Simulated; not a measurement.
Free-standing sheet of SrCl$_{2}$ (a trial structure of the 1H type), cell area 15.045 Å²:

```xyz
3
Lattice="4.1680 0.0000 0.0000 -2.0840 3.6096 0.0000 0.0000 0.0000 32.0000" Properties=species:S:1:pos:R:3 pbc="T T F"
Sr    0.0000    0.0000   16.0000
Cl    0.0000    2.4064   17.6588
Cl    0.0000    2.4064   14.3412
```

Computed with an electronic-structure code, DFT PBE+D3(BJ), scalar-relativistic, plane waves, PAW. Settings: cutoff 420 eV, Γ-centred mesh 6×6×1 on the computed 3-atom cell, Gaussian smearing of 0.02 eV; no spin polarisation. The sheet is isolated along c (Coulomb cut-off).

In an external field along +c, atoms held, its energy changes by -6.558 meV a cell at +0.2 V/Å and by -6.558 meV at −0.2 V/Å.

Q: What dipole and polarisability along c does the sheet have?

A: ΔE = −pF − αF²/2. The odd part gives p = −[ΔE(+F) − ΔE(−F)]/(2F) = 0.0000 e·Å a cell (none within the accuracy). The even part gives α = −[ΔE(+F) + ΔE(−F)]/F² = 0.3279 e·Å²/V.

Q: What thickness does that polarisability stand for?

A: α/(ε0·A) = 0.3279 × 180.95/15.045 = 3.94 Å. For a slab of thickness t and dielectric constant ε this equals t(1 − 1/ε), so it is the thickness over which the sheet would screen the field wholly.

Q: Predict the energy change at +0.35 V/Å.

A: −p·0.35 − α·0.35²/2 = -20.08 meV; the calculation gives -20.09 meV, so the response is still linear.

Wall times with 3 atoms in the input: PBE+D3(BJ) single point (3 runs), 23 to 26 s each; PBE+D3(BJ) cell relaxation, 24 s. They ran on one thread (processor not recorded). Each time covers all that its run computed. The program was a development build.
